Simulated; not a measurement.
# CdO: short molecular dynamics of a 16-atom cell, part 2 of 2

How do the atoms of CdO (zincblende) move when started on their sites? Runs: PBEsol, 20 steps of 1.5 fs under a Langevin thermostat at 1300 K; r2SCAN, 20 steps of 1.5 fs under a Nosé-Hoover thermostat at 800 K. The cell is a 2×2×2 supercell of the structure relaxed with r2SCAN.

Plane waves.

**9. Snapshots as a file**

Extended XYZ, with forces in eV/Å:

```xyz
16
Lattice="0.000 5.071 5.071 5.071 0.000 5.071 5.071 5.071 0.000" Properties=species:S:1:pos:R:3:forces:R:3 pbc="T T T" time_fs=4.5 T=756 dE=0.0863
Cd   -0.001    0.012    0.012   -0.160   -0.112   -0.084
O     1.288    1.262    1.239   -0.237    0.003    0.434
Cd    2.538    2.516    0.011    0.075    0.236   -0.129
O     3.779    3.807    1.272    0.167   -0.005    0.015
Cd    2.547   -0.005    2.549   -0.260    0.062    0.110
O     3.775    1.283    3.814    0.289   -0.115   -0.063
Cd    5.091    2.538    2.530   -0.400   -0.140   -0.159
O     6.322    3.755    3.786    0.235    0.414    0.253
Cd    0.002    2.531    2.536    0.048    0.126   -0.103
O     1.279    3.800    3.838   -0.215    0.015   -0.191
Cd    2.509    5.081    2.531    0.259   -0.231    0.262
O     3.808    6.341    3.812   -0.024    0.044   -0.258
Cd    2.540    2.531    5.061   -0.011    0.114    0.453
O     3.807    3.869    6.354    0.088   -0.601   -0.122
Cd    5.065    5.082    5.048    0.220   -0.143    0.030
O     6.337    6.304    6.371   -0.075    0.334   -0.446
16
Lattice="0.000 5.071 5.071 5.071 0.000 5.071 5.071 5.071 0.000" Properties=species:S:1:pos:R:3:forces:R:3 pbc="T T T" time_fs=10.5 T=591 dE=0.4077
Cd   -0.002    0.028    0.028   -0.353   -0.270   -0.182
O     1.310    1.253    1.210   -0.508   -0.050    0.940
Cd    2.541    2.491    0.026    0.210    0.557   -0.306
O     3.751    3.812    1.277    0.351   -0.010    0.030
Cd    2.560   -0.012    2.568   -0.583    0.149    0.262
O     3.744    1.301    3.826    0.663   -0.308   -0.187
Cd    5.117    2.542    2.521   -0.944   -0.360   -0.452
O     6.303    3.700    3.768    0.596    0.948    0.647
Cd    0.004    2.526    2.536    0.098    0.289   -0.192
O     1.289    3.795    3.880   -0.456    0.084   -0.421
Cd    2.475    5.094    2.527    0.666   -0.623    0.668
O     3.813    6.345    3.819   -0.091    0.118   -0.555
Cd    2.546    2.525    5.047   -0.071    0.288    0.945
O     3.813    3.943    6.370    0.273   -1.231   -0.296
Cd    5.056    5.095    5.016    0.476   -0.347    0.128
O     6.332    6.264    6.404   -0.327    0.766   -1.031
16
Lattice="0.000 5.071 5.071 5.071 0.000 5.071 5.071 5.071 0.000" Properties=species:S:1:pos:R:3:forces:R:3 pbc="T T T" time_fs=15.0 T=459 dE=0.6645
Cd   -0.004    0.040    0.039   -0.468   -0.382   -0.237
O     1.319    1.247    1.200   -0.618   -0.086    1.196
Cd    2.543    2.473    0.037    0.302    0.744   -0.396
O     3.734    3.816    1.282    0.437   -0.013    0.043
Cd    2.570   -0.017    2.582   -0.740    0.172    0.322
O     3.729    1.311    3.832    0.889   -0.427   -0.279
Cd    5.134    2.543    2.514   -1.263   -0.461   -0.622
O     6.297    3.671    3.763    0.791    1.217    0.868
Cd    0.006    2.522    2.535    0.128    0.402   -0.234
O     1.291    3.793    3.905   -0.564    0.147   -0.549
Cd    2.450    5.102    2.524    0.922   -0.887    0.915
O     3.816    6.349    3.816   -0.176    0.157   -0.694
Cd    2.550    2.521    5.039   -0.130    0.418    1.198
O     3.821    3.982    6.379    0.373   -1.507   -0.398
Cd    5.050    5.104    4.992    0.602   -0.493    0.221
O     6.323    6.245    6.415   -0.487    0.999   -1.353
16
Lattice="0.000 5.071 5.071 5.071 0.000 5.071 5.071 5.071 0.000" Properties=species:S:1:pos:R:3:forces:R:3 pbc="T T T" time_fs=19.5 T=394 dE=0.7951
Cd   -0.007    0.051    0.050   -0.545   -0.479   -0.273
O     1.321    1.239    1.205   -0.601   -0.076    1.296
Cd    2.547    2.457    0.047    0.345    0.835   -0.414
O     3.722    3.819    1.287    0.467   -0.016    0.064
Cd    2.578   -0.021    2.597   -0.777    0.128    0.286
O     3.726    1.315    3.836    1.023   -0.463   -0.330
Cd    5.149    2.544    2.505   -1.414   -0.421   -0.634
O     6.301    3.657    3.768    0.821    1.275    0.906
Cd    0.008    2.519    2.534    0.154    0.509   -0.267
O     1.285    3.792    3.924   -0.582    0.189   -0.622
Cd    2.427    5.109    2.523    1.028   -1.020    1.003
O     3.817    6.355    3.805   -0.284    0.154   -0.728
Cd    2.554    2.518    5.033   -0.171    0.524    1.315
O     3.834    4.003    6.382    0.367   -1.592   -0.433
Cd    5.046    5.112    4.969    0.645   -0.612    0.298
O     6.309    6.237    6.409   -0.475    1.063   -1.467
16
Lattice="0.000 5.071 5.071 5.071 0.000 5.071 5.071 5.071 0.000" Properties=species:S:1:pos:R:3:forces:R:3 pbc="T T T" time_fs=25.5 T=442 dE=0.7066
Cd   -0.012    0.064    0.064   -0.570   -0.571   -0.275
O     1.313    1.227    1.236   -0.376    0.005    1.158
Cd    2.552    2.437    0.059    0.306    0.797   -0.311
O     3.715    3.823    1.295    0.420   -0.022    0.099
Cd    2.586   -0.027    2.618   -0.633   -0.023    0.087
O     3.740    1.312    3.834    1.012   -0.330   -0.298
Cd    5.165    2.544    2.492   -1.341   -0.143   -0.363
O     6.321    3.662    3.792    0.587    1.009    0.638
Cd    0.011    2.516    2.532    0.179    0.646   -0.293
O     1.267    3.795    3.938   -0.458    0.191   -0.624
Cd    2.399    5.115    2.525    0.887   -0.943    0.813
O     3.812    6.366    3.777   -0.441    0.061   -0.590
Cd    2.559    2.515    5.029   -0.161    0.599    1.236
O     3.857    4.001    6.379    0.174   -1.430   -0.376
Cd    5.042    5.121    4.939    0.548   -0.706    0.337
O     6.282    6.247    6.374   -0.131    0.862   -1.238
16
Lattice="0.000 5.071 5.071 5.071 0.000 5.071 5.071 5.071 0.000" Properties=species:S:1:pos:R:3:forces:R:3 pbc="T T T" time_fs=30.0 T=533 dE=0.5368
Cd   -0.017    0.073    0.074   -0.516   -0.606   -0.229
O     1.301    1.218    1.277   -0.108    0.061    0.869
Cd    2.556    2.423    0.067    0.223    0.692   -0.171
O     3.716    3.826    1.303    0.332   -0.033    0.124
Cd    2.591   -0.031    2.634   -0.422   -0.157   -0.122
O     3.765    1.305    3.828    0.866   -0.121   -0.224
Cd    5.175    2.544    2.482   -1.162    0.132   -0.046
O     6.345    3.680    3.819    0.309    0.642    0.308
Cd    0.014    2.516    2.530    0.184    0.741   -0.281
O     1.247    3.800    3.939   -0.278    0.159   -0.560
Cd    2.380    5.117    2.528    0.660   -0.775    0.519
O     3.802    6.375    3.747   -0.543   -0.065   -0.366
Cd    2.563    2.514    5.028   -0.101    0.609    1.031
O     3.878    3.979    6.371   -0.058   -1.148   -0.310
Cd    5.039    5.127    4.916    0.367   -0.728    0.320
O     6.260    6.266    6.330    0.248    0.598   -0.864
```

**10. Summary of results**

What follows sums up all 2 parts.

```
                                     quantity                                    value
                                run 1: length                       20 steps of 1.5 fs
      run 1: temperature, first and last step                          1219 and 1195 K
              run 1: temperature, second half           mean 695 K, from 449 to 1195 K
         run 1: potential energy, second half  +84 meV/atom from this run's first step
 run 1: mean square displacement, second half                     O 0.031, Cd 0.006 Å²
                                run 2: length                       20 steps of 1.5 fs
      run 2: temperature, first and last step                            800 and 533 K
              run 2: temperature, second half            mean 440 K, from 392 to 533 K
         run 2: potential energy, second half  +44 meV/atom from this run's first step
run 2: largest change of the conserved energy                            0.15 meV/atom
 run 2: mean square displacement, second half                     O 0.014, Cd 0.009 Å²
```

Run 1: Against a set 1300 K the second half averages 695 K, going from 461 to 1195 K over that half; 84 meV/atom has gone into potential energy, and a thermostat that acts over some 100 fs has not made it up in 30 fs. The farthest move is 0.27 Å, against a mean nearest distance of 2.2 Å at the start: no atom has changed site so far. Run 2: Against a set 800 K the second half averages 440 K with a spread of 44 K (in equilibrium 16 atoms would scatter by about 169 K, over a far longer run); 44 meV/atom has gone into potential energy, and a thermostat that acts over some 100 fs has not made it up in 30 fs. The conserved energy strays from its start by at most 0.15 meV/atom, 0.2 % of the mean kinetic energy, so a step of 1.5 fs is short enough over this time. The farthest move is 0.21 Å, against a mean nearest distance of 2.2 Å at the start: no atom has changed site so far. A run of 30 fs with 16 atoms shows the motion but fixes no equilibrium value.

Wall time of the runs with 16 atoms in the input: PBEsol dynamics run, 98 s; r2SCAN dynamics run, 4.5 min. They ran on 4 threads (processor not recorded). Launch command: `dft run input.yaml --threads 4 --pin off --max-ram 3686MiB --backend cpu --events-out ev --progress --plain --runs-dir out`. This isn't a like-for-like benchmark. The program was a development build.
